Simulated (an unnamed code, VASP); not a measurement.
**TiO in VASP and in the unnamed code**

```
Ti O
1.0
     3.00713    0.00000    0.00000
     0.00000    3.00713    0.00000
     0.00000    0.00000    3.68104
Ti O
1 1
Direct
  0.00000 0.00000 0.00000
  0.00000 0.00000 0.50000
```

Alike in both runs: task relaxation of cell and atoms; functional PBE; k mesh 18 × 18 × 16; occupations gaussian, width 0.1 eV; no spin polarisation.

|  | VASP | unnamed code |
| --- | --- | --- |
| version | VASP 6.6.1 | unnamed code |
| potentials or method | VASP PAW PBE potentials, release 64 (Ti_sv, O) | scalar-relativistic, plane waves, PAW |
| plane-wave cutoff (eV) | 600 | 420 |
| valence electrons in the cell | 18 | 18 |

The unnamed code gave:

```
gap on the k mesh at the Fermi level, each at its own relaxed structure (eV) : none
relaxed volume (Å³/atom)                                                     : 16.67
relaxed cell length with the largest relative difference (Å)                 : 3.009
```

Q: Estimate VASP's values.

A: gap on the k mesh at the Fermi level, each at its own relaxed structure (eV): none; relaxed volume (Å³/atom): 16.61; relaxed cell length with the largest relative difference (Å): 3.003.

A gap of «none» marks a metal or a gap that the smearing closes.

Caveats: semilocal functionals often make such compounds metallic where correlation or magnetic order opens a gap, which also shifts bond lengths.

Run times:

- unnamed code: 52 s of wall time on 1 thread of an Arm Neoverse V2, started by `dft run input.yaml --threads 1 --pin off --max-ram 2048MiB --backend cpu --events-out ev --progress --plain --runs-dir out`.

Each time is that of a single run on a shared host, so it is rough. The unnamed code's time covers its whole relaxation, of 4 steps. The unnamed code was a development build. These times show the scale of the cost.
